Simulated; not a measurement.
Structure relaxation of Mo2C

These are results of DFT PBE, scalar-relativistic, plane waves, PAW, not measurements. Cutoff 420 eV, Γ-centred k mesh, Gaussian smearing, no spin polarisation in the final step.

The start puts Mo2C on the beta-cristobalite structure type (Fd-3m, No. 227), with C in place of Si, Mo in place of O, at a guessed volume.

```xyz
6
Lattice="0.0000 3.5195 3.5195 3.5195 0.0000 3.5195 3.5195 3.5195 0.0000" Properties=species:S:1:pos:R:3 pbc="T T T"
Mo    4.3994    4.3994    4.3994
Mo    4.3994    2.6396    2.6396
Mo    2.6396    2.6396    4.3994
Mo    2.6396    4.3994    2.6396
C     3.5195    3.5195    3.5195
C     5.2792    5.2792    5.2792
```

Cell and atoms relax at zero pressure; the relaxation can't lower the symmetry of the start. After a coarse first stage the cell is made exact in the group found at 0.06 Å.

The zero of energy is the elements' standard structures at the same level; no fitted shifts are applied.

Question: What does it relax into?

Answer: It keeps Fd-3m (No. 227). The result has the beta-cristobalite structure. Conventional cell: a = 8.933 Å. Around Mo lie 2 C at 1.93 Å; C has 4 Mo at 1.93 Å.

Space group Fd-3m:1 (No. 227). a = 8.933 Å, b = 8.933 Å, c = 8.933 Å, α = 90.00°, β = 90.00°, γ = 90.00°
| atom | site | symmetry | x | y | z |
| --- | --- | --- | --- | --- | --- |
| Mo | 16c | .-3m | 0.1250 | 0.1250 | 0.1250 |
| C | 8a | -43m | 0.5000 | 0.0000 | 0.5000 |

Question: What are its volume, energy, density and gap?

Answer: The volume per atom is 29.70 Å³, the density is 3.80 g/cm³ and the energy over the elements is 2.51 eV/atom. The gap on the 8×8×8 mesh is 0 eV (a metal).

The final run used a 8×8×8 mesh on its 6-atom cell and 0.10 eV smearing. The k mesh leaves about 4 meV/atom of noise in metals. A structure relaxed within its symmetry needn't be a true minimum.

Cost: 3 runs of about 1.1 core-minutes in all, on Arm Neoverse V1 (shared hosts).